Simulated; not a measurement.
# 3-layer 2H-MoSSe (ABA) in a perpendicular field, part 2 of 3

What dipole does a perpendicular field induce in the 3-layer 2H-MoSSe (ABA), and does the gap follow? A positive field points along +c.

Plane-wave DFT, PBE-D3(BJ), built-in PAW.

So far. Step 2 (Relaxation): The lattice constant a goes from 3.250 to 3.217 Å.

### Step 3. Single point, field 0, start network

A sawtooth potential applies the field, turning back in the middle of the vacuum. With the dipole correction the typed value is the field outside the slab. The induced dipole is small, so the SCF threshold is tight.

The cell differs from the one that the last finished run ended in (c 63.579 → 33.595 Å).

Contents of input.yaml:

```yaml
crystal:
  lattice:
    - [3.2166673564, 0.0, 0.0]
    - [-1.6083336782, 2.7857156462, 0.0]
    - [0.0, 0.0, 33.5950550201]
  atoms:
    - { symbol: Se, position: [0.3333333333, 0.6666666667, 0.2678965697] }
    - { symbol: Mo, position: [0.0, 0.0, 0.3187834299] }
    - { symbol: S, position: [0.3333333333, 0.6666666667, 0.3643210588] }
    - { symbol: Se, position: [0.6666666667, 0.3333333333, 0.4510510241] }
    - { symbol: Mo, position: [0.3333333333, 0.6666666667, 0.501830408] }
    - { symbol: S, position: [0.6666666667, 0.3333333333, 0.5473739481] }
    - { symbol: Se, position: [0.3333333333, 0.6666666667, 0.6356753128] }
    - { symbol: Mo, position: [0.0, 0.0, 0.6864471981] }
    - { symbol: S, position: [0.3333333333, 0.6666666667, 0.7321034303] }
kpoints:
  mp_grid: { grid: [18, 18, 1] }
  band_path:
    path: [[0, 0, 0], [0.5, 0, 0], [0.33333333, 0.33333333, 0], [0, 0, 0]]
    npoints: 16
hamiltonian:
  xc: pbe
  dispersion: d3bj
scf:
  occupations: { method: fermi_dirac, width: 0.02585 }
  convergence: { dr2_threshold: 1.0e-10 }
efield:
  axis: 3
  dipole_correction: true
  ramp_position: 0.97
  ramp_width: 0.06
  amplitude: 0
output:
  dos: { projected: true, e_range: [-6, 5] }
  write_potential: true
  write_density: true
  volumetric_format: npy
  elf: true
```

Launch:

```
dft run input.yaml --threads 4 --pin off --max-ram 8192MiB --backend cpu --events-out ev --progress --plain --runs-dir out
```

Numbers of over 12 decimals in the logs are rounded to 6 here.

Output:

```text
[...]
Crystal: 9 atoms, lattice volume = 301.036 Å³
Basis set: ecut = 420 eV, 5969 PW (Γ)
Bands: 65, of which v1, the nominal top of the filled ones, is band 54 counted from 1 (53 counted from 0)
Symmetry: 6 space group operations
[...]
k-points: 37 of 324 (time reversal used)
[...]
SCF iter   1: F=—  HF=-33992.066531 eV  |F-HF|=—  |Δ(HF+E_count)|=         —  Δρ=4.75e-3  dr2=2.51e-1  ethr=1.77e-3  p=-0.098 e·Å  D=-5.92e-2 V/Å  ΔV_dip=1.99 eV  dr2_dipole=1.63e-2  V_vac-E_F(+/−)=5.53/3.55 eV  ⟨swp⟩=7.9  Hψ=9709  notcnv=0  defer=5
efield: sawtooth ramp at fractional position 0.9700 (set: `efield.ramp_position`, or a place that a band, a saddle search or an elastic batch's reference lends), width 0.0600; the density the first Hamiltonian is built on has a dipole p = -0.098 e·Å; the dipole correction subtracts the counter field D = -5.92e-2 V/Å, which shifts the + side's vacuum level by +1.99 eV against the − side's; the planar-averaged density in the ramp window peaks in size at 2.1e-5 e/Å³
[...]
SCF iter   2: F=—  HF=-33992.059459 eV  |F-HF|=—  |Δ(HF+E_count)|=   7.07e-3  Δρ=2.79e-3  dr2=6.14e-2  ethr=2.33e-4  p=-0.073 e·Å  D=-4.40e-2 V/Å  ΔV_dip=1.48 eV  dr2_dipole=2.14e-2  V_vac-E_F(+/−)=5.50/4.03 eV  ⟨swp⟩=3.2  Hψ=3864  notcnv=0  defer=107
[...]
SCF iter  15: F=-33992.057405 eV  HF=-33992.057405 eV  |F-HF|=3.64e-11  |Δ(HF+E_count)|=  3.64e-11  Δρ=4.87e-8  dr2=2.14e-11  ethr=1.00e-12  p=-0.100 e·Å  D=-5.99e-2 V/Å  ΔV_dip=2.01 eV  dr2_dipole=8.26e-13  V_vac-E_F(+/−)=5.73/3.72 eV  ⟨swp⟩=2.0  Hψ=4448  notcnv=0
SCF 1 converged in 15 iterations: F = -33992.057405 eV  dr2 = 2.14e-11
[...]
NSCF: frozen V_eff on 49 k-points
efield: sawtooth ramp at fractional position 0.9700 (kept from the solve that this one continues, or follows in the run), width 0.0600; the density the first Hamiltonian is built on has a dipole p = -0.100 e·Å; the dipole correction subtracts the counter field D = -5.99e-2 V/Å, which shifts the + side's vacuum level by +2.01 eV against the − side's; the planar-averaged density in the ramp window peaks in size at 2.4e-6 e/Å³
[...]
SCF converged after 15 iterations
Free energy (F): -33992.057405 eV
[...]
Internal energy: -33992.057343 eV  (E = F + TS)
E sigma→0 (E₀):  -33992.057374 eV
Entropy (-TS):   -0.000062 eV (-0.007 meV/atom)
Fermi energy:    4.842183 eV
Dipole field:    D = -0.059915 V/Å  (p = -0.099677 e·Å, saw-weighted, corrected)
Work function:   Φ+ = 5.7308 eV   Φ− = 3.7179 eV
Levels:          The Fermi level and band energies are counted from a zero that moves with the ramp; work functions are not
[...]
--- Band table (eV; the first three rows and the last of 37) ---
  k-point 0: bands = [... 50 lower, 3.4093, 3.7840, 4.1739, 4.7358, 6.1604, 6.1604, 6.5314, 6.5314, ... 7 higher]
  k-point 1: bands = [... 50 lower, 3.3522, 3.8152, 4.1543, 4.6812, 6.1000, 6.2097, 6.3369, 6.4902, ... 7 higher]
  k-point 2: bands = [... 50 lower, 3.2718, 3.7185, 4.0875, 4.5211, 5.8505, 6.0572, 6.1928, 6.4934, ... 7 higher]
  k-point 36: bands = [... 50 lower, 2.4332, 3.3190, 3.8480, 4.5732, 4.9809, 5.5232, 6.0645, 6.2165, ... 7 higher]
```

Wall time 67 s (4 threads of Intel Xeon at 2.50GHz (Skylake/Cascade Lake), shared host); peak memory 1.3 GiB.

Reading the cycles: dr2 is the Hartree energy of the density residual (eV), the measure of convergence; HF is the Harris–Foulkes estimate of the energy, which meets the free energy F at convergence.

This step gave:

* dipole along the normal: -0.09968 e·Å
* gap along the path: 0.2451 eV
* smallest direct gap along the path: 0.4076 eV
* step between the vacuum levels: 2.013 eV
* ionisation energy, upper face: 5.837 eV
* electron affinity, upper face: 5.592 eV
* ionisation energy, lower face: 3.824 eV
* gap, the smaller of path and mesh: 0.2451 eV

Running mean over a fixed 2.5 Å (it still follows the layers) of the planar mean; the ramp of the sawtooth is left out. The electron's electrostatic potential energy less the Fermi level by z:

```
z (Å)  electron's electrostatic potential energy less the Fermi level (eV)
    4                                                                 3.72
    5                                                                 3.72
    6                                                                 3.68
    7                                                                 2.85
    8                                                               -0.882
    9                                                                -5.39
   10                                                                -11.3
   11                                                                -12.1
   12                                                                -8.47
   13                                                                -2.42
   14                                                               -0.965
   15                                                                -4.02
   16                                                                -10.3
   17                                                                -11.4
   18                                                                -9.14
   19                                                                -2.32
   20                                                               -0.108
   21                                                                -2.39
   22                                                                -8.67
   23                                                                -10.6
   24                                                                -9.79
   25                                                                -2.32
   26                                                                 2.80
   27                                                                 5.55
   28                                                                 5.72
   29                                                                 5.73
   30                                                                 5.73
```

The density of states has structure finer than the step of the table below, so its rows give means over 0.2 eV, whole bins alone (the curve runs from -6 to 2.13 eV). Peaks (eV: height): -4.84: 12.0, -4.26: 12.7, -3.27: 12.3, -1.56: 12.3, 1.61: 13.6, 1.66: 12.6, 1.88: 14.2.

Density of states against energy, zero at the Fermi level of the run, which the smearing sets inside the gap; means over each step:

```
energy (eV)  density of states (states/eV a cell)
       -5.8                                  3.75
       -5.6                                  4.96
       -5.4                                  7.71
       -5.2                                  8.55
       -5.0                                  6.51
       -4.8                                  7.46
       -4.6                                  7.85
       -4.4                                  6.18
       -4.2                                  8.87
       -4.0                                  8.81
       -3.8                                  6.81
       -3.6                                  4.76
       -3.4                                  9.76
       -3.2                                  9.80
       -3.0                                  7.62
       -2.8                                  7.15
       -2.6                                  8.77
       -2.4                                  5.37
       -2.2                                  7.89
       -2.0                                  7.75
       -1.8                                  7.16
       -1.6                                  7.85
       -1.4                                  4.40
       -1.2                                  2.99
       -1.0                                  3.42
       -0.8                                  4.10
       -0.6                                  2.55
       -0.4                                  1.33
       -0.2                                 0.417
        0.0                                     0
        0.2                                  1.74
        0.4                                  4.33
        0.6                                  3.35
        0.8                                  5.50
        1.0                                  8.28
        1.2                                  6.58
        1.4                                  7.73
        1.6                                  10.2
        1.8                                  8.63
        2.0                                  6.61
```

Projected DOS per atom over height of the atomic layer and energy from the Fermi level. Layers: Se Mo S Se Mo S Se Mo S from below.

Ten even steps from '_' (0.00 states/eV) to '@' (2.96 states/eV), each cell a mean:
```
..::....==::..##..
..==::::@@::..==__
::##::..##..______
::%%....==________
::%%..____________
__..______________
______________..__
____________..++::
________..__..==::
______..++..::::..
__==....==::----::
..++::--::..==::--
::::..==--::..::::
----::==::--..::..
==----::--::--====
::......::::::::::
..--::::--------==
::----::::::::....
------------......
::::::::::::::--==
----==......----::
......::::--::..__
```
Columns: height of the atomic layer (Å) from 9 to 24.6 (not evenly spaced); rows upwards: energy from the Fermi level (eV) from -5.96 to 2.05.

The electronic bands at the labelled points (eV, zero at the Fermi level of the run, which the smearing sets inside the gap):

```
  point  band 51  band 52  band 53  band 54  band 55  band 56  band 57  band 58
      Γ    -1.43    -1.06    -0.67    -0.11     1.32     1.32     1.69     1.69
halfway    -1.81    -1.68    -1.48    -0.96     0.39     0.84     0.96     1.38
      M    -1.70    -1.63    -0.98    -0.92     0.65     1.06     1.20     1.54
halfway    -2.18    -1.75    -1.24    -0.51     0.52     1.06     1.35     1.68
      K    -2.41    -1.52    -0.99    -0.27     0.14     0.68     1.22     1.37
halfway    -2.06    -1.63    -1.41    -0.87     0.17     0.66     0.85     1.22
      Γ    -1.43    -1.06    -0.67    -0.11     1.32     1.32     1.69     1.69
```

ELF in the ca plane at fractional y = 0.667, with atoms of Se and S and Mo within 0.2 Å of it. It is the smooth field of the valence electrons, not physical close to the nuclei.

Ten even steps from '0' (0.00) to '9' (0.92), each cell a mean:
```
00000000000012333212321332100477776422367887
00000000000001233212321222100477776432367887
00000000001356777532224677520256665322246765
00000000024789877752247888971023443467533432
00000000136899734763257526994001223676752210
00000000136899723663257415994001223665752110
00000000025799877762248878982012332477633321
00000000001467777632225788730146664233236664
```
Columns run along c (16.0 Å, from fractional 0.10 to 0.58 of the cell), rows up along a (3.2 Å). Atoms in or near the plane, at fractional coordinates: Se at (0.27, 0.33), S at (0.36, 0.33), Mo at (0.50, 0.33).

Valence density in the ca plane at fractional y = 0.667, with atoms of Se and S and Mo within 0.2 Å of it. It is the smooth field of the valence electrons, not physical close to the nuclei.

Values in e/Å³, 5 rows by 16 columns, each cell a mean:
```
 0  0  0  0  0  0  0  0  0  1  0  0  0  1  0  0
 0  0  0  0  0  0  0  0  0  0  0  0  0  0  0  1
 0  0  0  0  0  0  1  7  0  1  1  0  0  0  2  4
 0  0  0  0  0  0  2 15  0  1  1  1  0  0  3  5
 0  0  0  0  0  0  0  1  0  0  1  0  0  0  1  1
```
Columns run along c (16.0 Å, from fractional 0.06 to 0.53 of the cell), rows up along a (3.2 Å). Atoms in or near the plane, at fractional coordinates: Se at (0.27, 0.33), S at (0.36, 0.33), Mo at (0.50, 0.33).

Electrostatic potential energy in the ca plane at fractional y = 0.667, with atoms of Se and S and Mo within 0.2 Å of it. With pseudopotentials it is smooth inside the atoms' cores, unlike the true potential.

Ten even steps from '0' (-40 eV) to '9' (9 eV), each cell a mean:
```
99999999999999999999988655789999999866888888
99999999999999999999988655789999999766788888
99999999999999999987788777887889999887887667
99999999999999999855557888853358999998862014
99999999999999999657756898722227999999730001
99999999999999999657755898612227999999720000
99999999999999999755557888742258999999851003
99999999999999999986678777887789999888886557
```
Columns run along c (16.0 Å, from fractional 0.06 to 0.53 of the cell; values clipped at the 3rd and 97th percentile), rows up along a (3.2 Å). Atoms in or near the plane, at fractional coordinates: Se at (0.27, 0.33), S at (0.36, 0.33), Mo at (0.50, 0.33).

The gap is 0.25 eV, with the valence edge 5.84 eV and the conduction edge 5.59 eV under the upper vacuum level.

### Step 4. Atoms held, field 0.05 V/Å

Changes to input.yaml since step 3:

```diff
@@ -31,5 +31,4 @@
   ramp_width: 0.06
-  amplitude: 0
+  amplitude: 0.05
 output:
-  dos: { projected: true, e_range: [-6, 5] }
   write_potential: true
@@ -37,2 +36 @@
   volumetric_format: npy
-  elf: true
```

Output:

```text
[...]
Crystal: 9 atoms, lattice volume = 301.036 Å³
Basis set: ecut = 420 eV, 5969 PW (Γ)
Bands: 65, of which v1, the nominal top of the filled ones, is band 54 counted from 1 (53 counted from 0)
Symmetry: 6 space group operations
[...]
k-points: 37 of 324 (time reversal used)
[...]
k-point 0: bands = [... 50 lower, 3.4395, 3.7744, 4.1800, 4.7594, 6.1281, 6.1281, 6.4953, 6.4953, ... 7 higher]
  k-point 1: bands = [... 50 lower, 3.3742, 3.8054, 4.1648, 4.7058, 6.0671, 6.1779, 6.3007, 6.4537, ... 7 higher]
  k-point 2: bands = [... 50 lower, 3.2842, 3.7045, 4.1033, 4.5493, 5.8127, 6.0267, 6.1604, 6.4860, ... 7 higher]
  k-point 36: bands = [... 50 lower, 2.4639, 3.2847, 3.8447, 4.6034, 4.9467, 5.5199, 6.0323, 6.2453, ... 7 higher]
[key lines of the parts left out:]
SCF converged after 20 iterations
Free energy (F): -33992.053437 eV
Fermi energy:    4.837368 eV
Dipole field:    D = -0.035449 V/Å  (p = -0.058975 e·Å, saw-weighted, corrected)
```

The job ended after 75 s (4 threads; peak memory 1.2 GiB; 4.7 min of CPU time).

The dipole is -0.0590 e·Å, 0.0407 e·Å from its value without field, and the gap 0.187 eV.

### Step 5. Single point, field -0.05 V/Å

Changes to input.yaml since step 4:

```diff
@@ -31,3 +31,3 @@
   ramp_width: 0.06
-  amplitude: 0.05
+  amplitude: -0.05
 output:
```

Output:

```text
[...]
Crystal: 9 atoms, lattice volume = 301.036 Å³
Basis set: ecut = 420 eV, 5969 PW (Γ)
Bands: 65, of which v1, the nominal top of the filled ones, is band 54 counted from 1 (53 counted from 0)
Symmetry: 6 space group operations
[...]
k-points: 37 of 324 (time reversal used)
[...]
k-point 0: bands = [... 50 lower, 3.3759, 3.7929, 4.1683, 4.7105, 6.1955, 6.1955, 6.5706, 6.5706, ... 7 higher]
  k-point 1: bands = [... 50 lower, 3.3271, 3.8249, 4.1439, 4.6547, 6.1357, 6.2442, 6.3760, 6.5298, ... 7 higher]
  k-point 2: bands = [... 50 lower, 3.2569, 3.7342, 4.0702, 4.4908, 5.8913, 6.0901, 6.2279, 6.4990, ... 7 higher]
  k-point 36: bands = [... 50 lower, 2.3996, 3.3562, 3.8510, 4.5400, 5.0180, 5.5261, 6.0991, 6.1843, ... 7 higher]
[key lines of the parts left out:]
SCF converged after 21 iterations
Free energy (F): -33992.063399 eV
Fermi energy:    4.847238 eV
Dipole field:    D = -0.084186 V/Å  (p = -0.140055 e·Å, saw-weighted, corrected)
```

The job ended after 79 s (4 threads; peak memory 1.2 GiB; 5 min of CPU time).

The dipole is -0.140 e·Å, -0.0404 e·Å from its value without field, and the gap 0.308 eV.

### Step 6. Atoms held, field 0.1 V/Å

Changes to input.yaml since step 5:

```diff
@@ -29,5 +29,5 @@
   dipole_correction: true
-  ramp_position: 0.97
-  ramp_width: 0.06
-  amplitude: -0.05
+  ramp_position: 0.9628
+  ramp_width: 0.07
+  amplitude: 0.1
 output:
```

Output:

```text
[...]
Crystal: 9 atoms, lattice volume = 301.036 Å³
Basis set: ecut = 420 eV, 5969 PW (Γ)
Bands: 65, of which v1, the nominal top of the filled ones, is band 54 counted from 1 (53 counted from 0)
Symmetry: 6 space group operations
[...]
k-points: 37 of 324 (time reversal used)
[...]
k-point 0: bands = [... 50 lower, 3.4722, 3.7735, 4.1938, 4.7874, 6.1093, 6.1093, 6.4729, 6.4729, ... 7 higher]
  k-point 1: bands = [... 50 lower, 3.4062, 3.8049, 4.1821, 4.7346, 6.0476, 6.1595, 6.2782, 6.4311, ... 7 higher]
  k-point 2: bands = [... 50 lower, 3.3014, 3.7014, 4.1244, 4.5811, 5.7886, 6.0093, 6.1414, 6.4647, ... 7 higher]
  k-point 36: bands = [... 50 lower, 2.4975, 3.2642, 3.8493, 4.6361, 4.9265, 5.5245, 6.0131, 6.2765, ... 7 higher]
[key lines of the parts left out:]
SCF converged after 19 iterations
Free energy (F): -33992.051517 eV
Fermi energy:    4.841035 eV
Dipole field:    D = -0.010625 V/Å  (p = -0.017676 e·Å, saw-weighted, corrected)
```

Wall time 78 s (4 threads); peak memory 1.2 GiB.

The dipole is -0.0177 e·Å, 0.0820 e·Å from its value without field, and the gap 0.139 eV.

### Step 7. Atoms held, field -0.1 V/Å

Changes to input.yaml since step 6:

```diff
@@ -31,3 +31,3 @@
   ramp_width: 0.07
-  amplitude: 0.1
+  amplitude: -0.1
 output:
```

Output:

```text
[...]
Crystal: 9 atoms, lattice volume = 301.036 Å³
Basis set: ecut = 420 eV, 5969 PW (Γ)
Bands: 65, of which v1, the nominal top of the filled ones, is band 54 counted from 1 (53 counted from 0)
Symmetry: 6 space group operations
[...]
k-points: 37 of 324 (time reversal used)
[...]
k-point 0: bands = [... 50 lower, 3.3418, 3.8006, 4.1647, 4.6857, 6.2321, 6.2321, 6.6116, 6.6116, ... 7 higher]
  k-point 1: bands = [... 50 lower, 3.3012, 3.8340, 4.1354, 4.6287, 6.1730, 6.2803, 6.4169, 6.5711, ... 7 higher]
  k-point 2: bands = [... 50 lower, 3.2411, 3.7514, 4.0531, 4.4606, 5.9336, 6.1244, 6.2644, 6.5052, ... 7 higher]
  k-point 36: bands = [... 50 lower, 2.3656, 3.3952, 3.8544, 4.5060, 5.0569, 5.5295, 6.1351, 6.1513, ... 7 higher]
[key lines of the parts left out:]
SCF converged after 20 iterations
Free energy (F): -33992.071408 eV
Fermi energy:    4.853070 eV
Dipole field:    D = -0.108378 V/Å  (p = -0.180300 e·Å, saw-weighted, corrected)
```

Elapsed: 79 s, on 4 threads; peak memory 1.2 GiB.

The dipole is -0.180 e·Å, -0.0806 e·Å from its value without field, and the gap 0.371 eV.

### Step 8. Single point, field 0.2 V/Å

Changes to input.yaml since step 7:

```diff
@@ -31,3 +31,3 @@
   ramp_width: 0.07
-  amplitude: -0.1
+  amplitude: 0.2
 output:
```

Output:

```text
[...]
Crystal: 9 atoms, lattice volume = 301.036 Å³
Basis set: ecut = 420 eV, 5969 PW (Γ)
Bands: 65, of which v1, the nominal top of the filled ones, is band 54 counted from 1 (53 counted from 0)
Symmetry: 6 space group operations
[...]
k-points: 37 of 324 (time reversal used)
[...]
k-point 0: bands = [... 50 lower, 3.5062, 3.7632, 4.2046, 4.8167, 6.0763, 6.0763, 6.4342, 6.4342, ... 7 higher]
  k-point 1: bands = [... 50 lower, 3.4401, 3.7958, 4.1976, 4.7652, 6.0135, 6.1271, 6.2386, 6.3918, ... 7 higher]
  k-point 2: bands = [... 50 lower, 3.3136, 3.6893, 4.1438, 4.6159, 5.7461, 5.9779, 6.1078, 6.4274, ... 7 higher]
  k-point 36: bands = [... 50 lower, 2.5345, 3.2288, 3.8451, 4.6704, 4.8918, 5.5203, 5.9782, 6.3079, ... 7 higher]
[key lines of the parts left out:]
SCF converged after 21 iterations
Free energy (F): -33992.053960 eV
Fermi energy:    4.836300 eV
Dipole field:    D = 0.040222 V/Å  (p = 0.066915 e·Å, saw-weighted, corrected)
```

Wall time 80 s (4 threads); peak memory 1.2 GiB; 5 min of CPU time.

The dipole is 0.0669 e·Å, 0.167 e·Å from its value without field, and the gap 0.075 eV.

(Part 2 of 3 ends here.)

[Logs are printed without paths, hosts, clocks, repeated set-up lines and the standing remarks that a program may print on its own settings, such as how far it seeks lower states.]

[Hosts, paths, dates, database ids (printed as entryN), source tags and the programs' standing remarks are cut or masked in the printed files.]

[Maps of the electrostatic potential energy from the program leave out the sawtooth potential of an applied field or a dipole correction, so their vacuum need not be flat; planar profiles and work functions include it.]

[The density of states shown here was stored with 400 of the rows of the run's finer table, so its peaks can read low, often by over a quarter, or be missed, and its means over a window can be off by a tenth or more.]
